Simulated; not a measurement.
The calculation used DFT PBE, scalar-relativistic, plane waves, PAW. All cells share a 420 eV cutoff and Γ-centred k meshes spaced about 0.3 Å⁻¹ or finer (0.25 for metals, 2π included). No spin polarisation in the final relaxations.

Temperature and zero-point effects are left out. All come from trial cells, and lower structures may exist.

Problem. Order these relaxed structures of Cd2TeO by energy, lowest first, with the energy over the lowest of them.
A.

```
CELL_PARAMETERS angstrom
-2.94178 2.94178 5.67874
2.94178 -2.94178 5.67874
2.94178 2.94178 -5.67874
ATOMIC_POSITIONS crystal
Cd 0.21555 0.12500 0.59055
Cd 0.53445 0.62500 0.40945
Cd 0.87500 0.46555 0.09055
Cd 0.37500 0.78445 0.90945
Te 0.00000 0.00000 0.00000
Te 0.75000 0.25000 0.50000
O 0.50000 0.50000 0.00000
O 0.25000 0.75000 0.50000
```

B.

```
CELL_PARAMETERS angstrom
4.19233 0.00000 0.00000
0.00000 4.19233 0.00000
0.00000 0.00000 5.66530
ATOMIC_POSITIONS crystal
Cd 0.50000 0.00000 0.66951
Cd 0.00000 0.50000 0.33049
Te 0.00000 0.00000 0.00000
O 0.50000 0.50000 0.50000
```

C.

```
CELL_PARAMETERS angstrom
7.17053 0.00000 0.00000
0.00000 8.14407 0.00000
0.00000 0.00000 6.72053
ATOMIC_POSITIONS crystal
Cd 0.13165 0.66442 0.42755
Cd 0.53380 0.41303 0.32600
Cd 0.63165 0.83558 0.42755
Cd 0.03380 0.08697 0.32600
Cd 0.86835 0.33558 0.92755
Cd 0.46620 0.58697 0.82600
Cd 0.36835 0.16442 0.92755
Cd 0.96620 0.91303 0.82600
Te 0.89377 0.38411 0.50312
Te 0.39377 0.11589 0.50312
Te 0.60623 0.88411 0.00312
Te 0.10623 0.61589 0.00312
O 0.43373 0.62923 0.50043
O 0.93373 0.87077 0.50043
O 0.56627 0.37077 0.00043
O 0.06627 0.12923 0.00043
```

Solution. C (0 meV/atom), A (25 meV/atom), B (118 meV/atom). Forms: C Pna2_1; A I-42d; B P-4m2. Counting O or Te atoms around Cd (for each partner element, those within 1.25 times its shortest distance or 1.15 times the sum of covalent radii, where it is the nearest in units of that sum or under 1.3): C has Cd 4; A has Cd 4; B has Cd 4.

These runs have no spin–orbit coupling, which can matter for Te. With atoms moved at random, Pna2_1 and I-42d came back. Without a clear test, and held by symmetry: P-4m2.

Some structure types and database cells were kept out of the candidates from the start, so a known form may be missing.

Time and hardware: 6 of the runs behind this (PBE cell relaxation; inputs of 4 to 16 atoms) took 26 s to 9.1 min of wall time each (median 2.1 min), on one thread of Intel Xeon at 2.7 GHz. Launch command: `dft run input.yaml --threads 1 --pin off --max-ram 2560MiB --backend cpu --events-out ev --progress --plain --runs-dir out`. The hosts were shared with other jobs. The program was a development build.
